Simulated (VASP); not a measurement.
# Ba3MgTa2O9 (P-3m1) in VASP: settings compared, part 2 of 3

VASP 6.6.1.

## 3. Electric field gradients, r2SCAN

File POSCAR:

```
Ba3MgTa2O9
1.0
    5.8434220892      0.0000000000      0.0000000000
   -2.9217110446      5.0605519743      0.0000000000
    0.0000000000      0.0000000000      7.1786660000
Ba Mg Ta O
3 1 2 9
Direct
    0.3333333333      0.6666666667      0.6647305229
    0.0000000000      0.0000000000      0.0000000000
    0.6666666667      0.3333333333      0.3352694771
    0.0000000000      0.0000000000      0.5000000000
    0.3333333333      0.6666666667      0.1769697633
    0.6666666667      0.3333333333      0.8230302367
    0.8276433856      0.1723566144      0.6757891934
    0.8276433856      0.6552867712      0.6757891934
    0.3447132288      0.1723566144      0.6757891934
    0.6552867712      0.8276433856      0.3242108066
    0.1723566144      0.3447132288      0.3242108066
    0.1723566144      0.8276433856      0.3242108066
    0.5000000000      0.0000000000      0.0000000000
    0.0000000000      0.5000000000      0.0000000000
    0.5000000000      0.5000000000      0.0000000000
```

File INCAR.step1:

```
ALGO = Normal
EDIFF = 1E-4
ENCUT = 520
GGA = PE
ISMEAR = -1
LASPH = True
LCHARG = False
LREAL = Auto
LWAVE = True
NBANDS = 67
NELM = 80
PREC = Accurate
SIGMA = 0.02
```

File INCAR.step2:

```
ALGO = Normal
EDIFF = 1E-8
ENCUT = 520
ISIF = 2
ISMEAR = -1
ISTART = 1
LASPH = True
LCHARG = False
LEFG = True
LMIXTAU = True
LREAL = Auto
LWAVE = False
METAGGA = R2SCAN
NBANDS = 67
NELM = 80
PREC = Accurate
SIGMA = 0.02
```

File KPOINTS:

```
k-points
0
Gamma
  5 5 3
```

Potentials or basis: VASP PAW PBE potentials, release 64 (Ba_sv, Mg, Ta_pv, O).

The run is started by

```sh
$ cat potpaw_PBE.64/Ba_sv/POTCAR potpaw_PBE.64/Mg/POTCAR potpaw_PBE.64/Ta_pv/POTCAR potpaw_PBE.64/O/POTCAR > POTCAR
$ cp INCAR.step1 INCAR
$ mpirun -np 1 vasp_std > vasp.out
$ cp INCAR.step2 INCAR
$ mpirun -np 1 vasp_std > vasp.out
```

OUTCAR:

```text
EDIFF = 1E-8
   ENCUT = 520
   ISIF = 2
   ISMEAR = -1
   ISTART = 1
   LASPH = True
   LREAL = Auto
   METAGGA = R2SCAN
   NELM = 80
   PREC = Accurate

 ion  position               nearest neighbor table
   1  0.333  0.667  0.665-   8 2.92   9 2.92   7 2.92   7 2.92   8 2.92   9 2.92  12 2.94  10 2.94
                            11 2.94  14 2.94  13 2.94  15 2.94   5 3.50   6 3.56   6 3.56   6 3.56
   2  0.000  0.000  0.000-   7 2.91   9 2.91  10 2.91  12 2.91  11 2.91   8 2.91  13 2.92  13 2.92
                            15 2.92  14 2.92  14 2.92  15 2.92   4 3.59   4 3.59   6 3.60   5 3.60
   3  0.667  0.333  0.335-  11 2.92  10 2.92  12 2.92  12 2.92  11 2.92  10 2.92   7 2.94   9 2.94
                             8 2.94  14 2.94  13 2.94  15 2.94   6 3.50   5 3.56   5 3.56   5 3.56
   4  0.000  0.000  0.500-   7 2.15   9 2.15  10 2.15  12 2.15  11 2.15   8 2.15   1 3.57   3 3.57
                             3 3.57   1 3.57   3 3.57   1 3.57   2 3.59   2 3.59
   5  0.333  0.667  0.177-  12 1.94  10 1.94  11 1.94  14 2.11  13 2.11  15 2.11   1 3.50   3 3.56
                             3 3.56   3 3.56   2 3.60   2 3.60   2 3.60   1 3.68
   6  0.667  0.333  0.823-   7 1.94   9 1.94   8 1.94  14 2.11  13 2.11  15 2.11   3 3.50   1 3.56
                             1 3.56   1 3.56   2 3.60   2 3.60   2 3.60   3 3.68
   7  0.828  0.172  0.676-   6 1.94   4 2.15   2 2.91   1 2.92   1 2.92   3 2.94
   8  0.828  0.655  0.676-   6 1.94   4 2.15   2 2.91   1 2.92   1 2.92   3 2.94
   9  0.345  0.172  0.676-   6 1.94   4 2.15   2 2.91   1 2.92   1 2.92   3 2.94
  10  0.655  0.828  0.324-   5 1.94   4 2.15   2 2.91   3 2.92   3 2.92   1 2.94
  11  0.172  0.345  0.324-   5 1.94   4 2.15   2 2.91   3 2.92   3 2.92   1 2.94
  12  0.172  0.828  0.324-   5 1.94   4 2.15   2 2.91   3 2.92   3 2.92   1 2.94
  13  0.500  0.000  0.000-   5 2.11   6 2.11   2 2.92   2 2.92   3 2.94   1 2.94
  14  0.000  0.500  0.000-   5 2.11   6 2.11   2 2.92   2 2.92   3 2.94   1 2.94
  15  0.500  0.500  0.000-   5 2.11   6 2.11   2 2.92   2 2.92   3 2.94   1 2.94

  LATTYP: Found a hexagonal cell.
 ALAT       =     5.8434220892
 C/A-ratio  =     1.2285037587

  Lattice vectors:

 A1 = (   5.8434220892,   0.0000000000,   0.0000000000)
 A2 = (  -2.9217110446,   5.0605519743,   0.0000000000)
 A3 = (   0.0000000000,   0.0000000000,   7.1786660000)

Analysis of symmetry for initial positions (statically):
=====================================================================
 Subroutine PRICEL returns:
 Original cell was already a primitive cell.
[... 1064 lines left out ...]

 Electric field gradients (V/A^2)
---------------------------------------------------------------------
 ion       V_xx      V_yy      V_zz      V_xy      V_xz      V_yz
---------------------------------------------------------------------
   1      -2.732    -2.732     5.464    -0.001    -0.000     0.000
   2       2.686     2.685    -5.371    -0.001    -0.000     0.000
   3      -2.732    -2.732     5.464    -0.001    -0.000     0.000
   4       0.309     0.309    -0.618     0.000     0.000    -0.000
   5     -12.480   -12.479    24.960     0.001    -0.000     0.000
   6     -12.480   -12.479    24.960     0.001    -0.000     0.000
   7      -1.267    -2.547     3.814    -1.108    -4.379     2.528
   8      -3.188    -0.626     3.813     0.001     0.000    -5.056
   9      -1.267    -2.546     3.813     1.110     4.379     2.528
  10      -1.267    -2.546     3.813     1.110     4.379     2.528
  11      -3.188    -0.626     3.813     0.001     0.000    -5.056
  12      -1.267    -2.547     3.814    -1.108    -4.379     2.528
  13     -14.080    19.519    -5.440     0.002     0.000   -15.265
  14      11.118    -5.678    -5.440    14.549    13.220     7.633
  15      11.118    -5.680    -5.439   -14.547   -13.220     7.633
---------------------------------------------------------------------

 Electric field gradients after diagonalization (V/A^2)
 (convention: |V_zz| > |V_xx| > |V_yy|)
----------------------------------------------------------------------
 ion       V_xx      V_yy      V_zz     asymmetry (V_yy - V_xx)/ V_zz
----------------------------------------------------------------------
   1      -2.733    -2.731     5.464       0.000
   2       2.686     2.685    -5.371       0.000
   3      -2.733    -2.731     5.464       0.000
   4       0.309     0.309    -0.618       0.000
   5     -12.480   -12.479    24.960       0.000
   6     -12.480   -12.479    24.960       0.000
   7      -3.929    -3.186     7.116       0.104
   8      -3.928    -3.188     7.116       0.104
   9      -3.928    -3.188     7.116       0.104
  10      -3.928    -3.188     7.116       0.104
  11      -3.928    -3.188     7.116       0.104
  12      -3.929    -3.186     7.116       0.104
  13     -14.080   -12.677    26.757       0.052
  14     -14.080   -12.677    26.757       0.052
  15     -14.078   -12.677    26.755       0.052
----------------------------------------------------------------------

           NMR quadrupolar parameters

 Cq : quadrupolar parameter    Cq=e*Q*V_zz/h
 eta: asymmetry parameters     (V_yy - V_xx)/ V_zz
 Q  : nuclear electric quadrupole moment in mb (millibarn)
----------------------------------------------------------------------
 ion       Cq(MHz)       eta       Q (mb)
----------------------------------------------------------------------
   1       0.013       0.000       1.000
   2      -0.013       0.000       1.000
   3       0.013       0.000       1.000
   4      -0.001       0.000       1.000
   5       0.060       0.000       1.000
   6       0.060       0.000       1.000
   7       0.017       0.104       1.000
   8       0.017       0.104       1.000
   9       0.017       0.104       1.000
  10       0.017       0.104       1.000
  11       0.017       0.104       1.000
  12       0.017       0.104       1.000
  13       0.065       0.052       1.000
  14       0.065       0.052       1.000
  15       0.065       0.052       1.000
----------------------------------------------------------------------
```

OUTCAR.step1:

```text
EDIFF = 1E-4
   ENCUT = 520
   GGA = PE
   ISMEAR = -1
   LASPH = True
   LREAL = Auto
   NELM = 80
[... 1091 lines left out ...]
     -1.41098      4.18833      2.32740        -0.084905      0.049020      0.070882
      2.92171      0.00000      0.00000        -0.000000      0.000000      0.000000
     -1.46086      2.53028      0.00000        -0.000000      0.000000      0.000000
      1.46086      2.53028      0.00000        -0.000000      0.000000      0.000000
 -----------------------------------------------------------------------------------
    total drift:                               -0.000000      0.000000      0.000000

  FREE ENERGIE OF THE ION-ELECTRON SYSTEM (eV)
  ---------------------------------------------------
  free  energy   TOTEN  =      -120.5125491790 eV

  energy  without entropy=     -120.5125491790  energy(sigma->0) =     -120.51254918
```

OSZICAR.step1:

```text
N       E                     dE             d eps       ncg     rms          rms(c)
DAV:   1     0.862244118116E+03    0.86224E+03   -0.58276E+04  1608   0.157E+03
DAV:   2    -0.733167374371E+02   -0.93556E+03   -0.90841E+03  2004   0.383E+02
DAV:   3    -0.139670584121E+03   -0.66354E+02   -0.66002E+02  2005   0.105E+02
DAV:   4    -0.141704099302E+03   -0.20335E+01   -0.20310E+01  2440   0.155E+01
DAV:   5    -0.141740121066E+03   -0.36022E-01   -0.36014E-01  2112   0.177E+00    0.485E+01
DAV:   6    -0.120966847234E+03    0.20773E+02   -0.11644E+02  2004   0.429E+01    0.197E+01
DAV:   7    -0.120646827705E+03    0.32002E+00   -0.84358E+00  1901   0.111E+01    0.124E+01
DAV:   8    -0.120538405140E+03    0.10842E+00   -0.10958E+00  2080   0.547E+00    0.186E+00
DAV:   9    -0.120510576645E+03    0.27828E-01   -0.11159E-01  1904   0.158E+00    0.437E-01
DAV:  10    -0.120511842786E+03   -0.12661E-02   -0.37008E-02  2128   0.739E-01    0.221E-01
DAV:  11    -0.120511943316E+03   -0.10053E-03   -0.43481E-03  2208   0.349E-01    0.104E-01
DAV:  12    -0.120512430416E+03   -0.48710E-03   -0.88052E-04  1896   0.141E-01    0.426E-02
DAV:  13    -0.120512541902E+03   -0.11149E-03   -0.27244E-04  1496   0.770E-02    0.231E-02
DAV:  14    -0.120512549179E+03   -0.72770E-05   -0.35620E-05  1080   0.316E-02
   1 F= -.12051255E+03 E0= -.12051255E+03  d E =-.596317E-13
```

It took 26 min on 1 thread of Intel Xeon Platinum 8375C at 2.90GHz (Ice Lake), shared host; peak memory 0.44 GiB.

What came out:

```
Free energy            : -283.7319 eV
Pressure               : -3.5 GPa
Largest force          : 0.124 eV/Å
Band gap on the k mesh : 3.78 eV, indirect (least direct gap 3.96 eV)
```

Forces on the atoms (eV/Å):
```
Ba   0.000  0.000 -0.017
Ba   0.000  0.000  0.000
Ba   0.000  0.000  0.017
Mg   0.000  0.000  0.000
Ta   0.000  0.000  0.068
Ta   0.000  0.000 -0.068
O   -0.095  0.055  0.059
O    0.000 -0.110  0.059
O    0.095  0.055  0.059
O   -0.095 -0.055 -0.059
O    0.000  0.110 -0.059
O    0.095 -0.055 -0.059
O    0.000  0.000  0.000
O    0.000  0.000  0.000
O    0.000  0.000  0.000
```

Electric field gradients, principal values (V/Å²):
| atom | Vxx | Vyy | Vzz |
| --- | --- | --- | --- |
| 1 Ba | -2.731 | -2.733 | 5.464 |
| 2 Ba | 2.685 | 2.686 | -5.371 |
| 3 Ba | -2.731 | -2.733 | 5.464 |
| 4 Mg | 0.309 | 0.309 | -0.618 |
| 5 Ta | -12.479 | -12.480 | 24.960 |
| 6 Ta | -12.479 | -12.480 | 24.960 |
| 7 O | -3.186 | -3.929 | 7.116 |
| 8 O | -3.188 | -3.928 | 7.116 |
| 9 O | -3.188 | -3.928 | 7.116 |
| 10 O | -3.188 | -3.928 | 7.116 |
| 11 O | -3.188 | -3.928 | 7.116 |
| 12 O | -3.186 | -3.929 | 7.116 |
| 13 O | -12.677 | -14.080 | 26.757 |
| 14 O | -12.677 | -14.080 | 26.757 |
| 15 O | -12.677 | -14.078 | 26.755 |

Caveat: the PAW data sets were made with another functional, which shifts forces and pressure a little; spin-orbit coupling is left out, which moves the levels of the heavy elements; an odd mesh through Γ misses points on the zone boundary, where band edges often lie.

[end of part 2 of 3]
